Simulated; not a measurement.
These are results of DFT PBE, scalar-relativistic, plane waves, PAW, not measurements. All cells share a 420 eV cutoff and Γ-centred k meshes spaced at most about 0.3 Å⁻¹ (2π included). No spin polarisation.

Each guess is relaxed in cell and atoms at zero pressure, on a coarse mesh first where it starts far from rest and then on a converged one. The steps can't lower the symmetry of the start, but it can rise. Energies are static (0 K, no zero-point motion).

Two unrelaxed guesses for Sc₂Al₃N₅:

A.

```cif
data_structure
_symmetry_space_group_name_H-M 'I4/mmm'
_symmetry_Int_Tables_number 139
_cell_length_a 3.3690
_cell_length_b 3.3690
_cell_length_c 23.8222
_cell_angle_alpha 90.000
_cell_angle_beta 90.000
_cell_angle_gamma 90.000
_cell_volume 270.38
loop_
_atom_site_label
_atom_site_type_symbol
_atom_site_symmetry_multiplicity
_atom_site_Wyckoff_symbol
_atom_site_fract_x
_atom_site_fract_y
_atom_site_fract_z
_atom_site_occupancy
Sc1 Sc 4 e 0.50000 0.50000 0.10000 1
Al1 Al 2 a 0.00000 0.00000 0.00000 1
Al2 Al 4 e 0.00000 0.00000 0.20000 1
N1 N 4 e 0.00000 0.00000 0.10000 1
N2 N 4 e 0.50000 0.50000 0.20000 1
N3 N 2 b 0.50000 0.50000 0.00000 1
```

B.

```cif
data_structure
_symmetry_space_group_name_H-M 'R-3m:H'
_symmetry_Int_Tables_number 166
_cell_length_a 3.3690
_cell_length_b 3.3690
_cell_length_c 41.2612
_cell_angle_alpha 90.000
_cell_angle_beta 90.000
_cell_angle_gamma 120.000
_cell_volume 405.57
loop_
_atom_site_label
_atom_site_type_symbol
_atom_site_symmetry_multiplicity
_atom_site_Wyckoff_symbol
_atom_site_fract_x
_atom_site_fract_y
_atom_site_fract_z
_atom_site_occupancy
Sc1 Sc 6 c 0.00000 0.00000 0.90000 1
Al1 Al 6 c 0.33333 0.66667 0.96667 1
Al2 Al 3 b 0.66667 0.33333 0.83333 1
N1 N 6 c 0.66667 0.33333 0.93333 1
N2 N 6 c 0.33333 0.66667 0.86667 1
N3 N 3 a 0.00000 0.00000 0.00000 1
```

**Question.** Which guess leads to the lower structure, and by how much?

**Answer.** B ends lower, by 62 meV/atom. A: I4/mmm at 13.5 Å³/atom → I4/mmm at 9.8 Å³/atom; B: R-3m at 13.5 Å³/atom → R-3m at 9.7 Å³/atom. Counting N atoms around Al and Sc (those within 1.25 times the shortest such distance or 1.15 times the sum of covalent radii, 1.27 where that leaves under three; a plus sign parts nearer from farther groups; a slash parts the counts of unlike sites), the end of A has Sc 6, Al 1+5/6 and the end of B has Sc 6, Al 6. End of A. Conventional cell: a = 3.044 Å, c = 21.230 Å. Around Sc lie 6 N at 2.15–2.18 Å, 8 Al at 3.03–3.06 Å and 4 Sc at 3.04 Å; Al on a site of symmetry 4/mmm is surrounded by 6 N at 2.15–2.16 Å, 4 Al at 3.04 Å and 8 Sc at 3.06 Å; N on a site of symmetry 4mm is surrounded by 2 Al at 2.14–2.16 Å and 4 Sc at 2.15 Å; 3 more sites not described. End of B. Conventional cell: a = 3.020 Å, c = 36.742 Å. Sc has 6 N at 2.20 Å, 6 Sc at 3.02 Å and 6 Al at 3.03 Å; Al on a site of symmetry 3m is surrounded by 6 N at 2.08–2.10 Å, 9 Al at 2.92–3.02 Å and 3 Sc at 3.03 Å; around N on a site of symmetry 3m lie 3 Al at 2.08 Å and 3 Sc at 2.20 Å; 3 more sites not described.

Ends held by symmetry can be saddle points.
